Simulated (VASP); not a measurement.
Input of a VASP 6.6.1 run:

Contents of INCAR:

```
SYSTEM = CaO
PREC = Accurate ; ENCUT = 520
EDIFF = 1E-6 ; ISMEAR = 0
SIGMA = 0.03 ; LREAL = .False.
LASPH = .True. ; NELM = 120
ALGO = Normal ; ISIF = 2
LWAVE = .False. ; LCHARG = .False.
LDIPOL = .True. ; IDIPOL = 3
DIPOL = 0.5 0.5 0.500 ; GGA = PE
IBRION = 2 ; NSW = 90
EDIFFG = -0.01 ; KPAR = 2
```

The input KPOINTS:

```
Automatic mesh
0
Gamma
  8 5 1
  0 0 0
```

The input POSCAR:

```
CaO
1.0
    3.4209260200      0.0000000000      0.0000000000
    0.0000000000      4.8379200000      0.0000000000
    0.0000000000      0.0000000000     17.4209559800
Ca O
3 3
Direct
    0.0000000000      0.0000000000      0.4018149200
    0.5000000000      0.5000000000      0.5000000000
    0.0000000000      0.0000000000      0.5981850800
    0.0000000000      0.5000000000      0.4018149200
    0.5000000000      0.0000000000      0.5000000000
    0.0000000000      0.5000000000      0.5981850800
```

Potentials or basis: VASP PAW PBE potentials, release 64 (Ca_sv, O).

Launch:

```bash
$ cat potpaw_PBE.64/Ca_sv/POTCAR potpaw_PBE.64/O/POTCAR > POTCAR
$ mpirun -np 2 vasp_std > vasp.out
```

Question: What does it give for the band gap on the k mesh?

Answer: 1.36 eV, direct.

Question: Predict the energy gained by relaxing.

Answer: 20.2 meV/atom.

The path:
```
step  energy change (eV)  largest force (eV/Å)  pressure (GPa)
   1              0.0000                0.6201           -2.33
   2             -0.0537                0.4317           -2.02
   3             -0.1125                0.2944           -0.96
   4             -0.1145                0.2234           -1.15
   5             -0.1209                0.0344           -1.10
   6             -0.1210                0.0126           -1.09
   7             -0.1210                0.0091           -1.10
```

The PBE relaxation behind this (6 atoms in its input) needed 5 min (wall time) on 2 MPI ranks of Intel Xeon Platinum 8559C (Emerald Rapids). The host was shared with other jobs.
